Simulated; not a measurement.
# SiO₂ (P-3m1) at 3 levels of theory

One geometry, relaxed with PBE+D3(BJ); plane waves with PAW potentials, scalar-relativistic. No spin polarisation. Gaps are the least over mesh and band path; pressure is positive in compression, and isn't given for hybrids.

```yaml
crystal:
  lattice:
    - [2.68646, 0.00000, 0.00000]
    - [-1.34323, 2.32654, 0.00000]
    - [0.00000, 0.00000, 4.60318]
  atoms:
    - { symbol: Si, position: [0.00000, 0.00000, 0.00000] }
    - { symbol: O, position: [0.66667, 0.33333, 0.80109] }
    - { symbol: O, position: [0.33333, 0.66667, 0.19891] }
```

```csv
level,cutoff (eV),k mesh,gap (eV),pressure (GPa)
PBE+D3(BJ),420,12×12×6,6.15,0.0
HSE06,420,6×6×4,8.14,-
LDA,420,12×12×6,6.03,-7.6
```

The cell holds layers, chains or molecules whose binding is poorly described in rows without D3.

Another cell of SiO2 relaxed alike, in Cmcm, lies 53 meV/atom lower, so this cell isn't the stable form at this level.

The cell was found from a structure generator's guess, not taken from experiment.

Cost: 5 of the runs behind this (inputs of 3 to 6 atoms) took 5.5 to 76 s of wall time each (median 24 s), on one thread of Intel Xeon 6975P-C (Granite Rapids) or Intel Xeon Platinum 8259CL (Skylake/Cascade Lake). The hosts were shared, and the program was a development build.
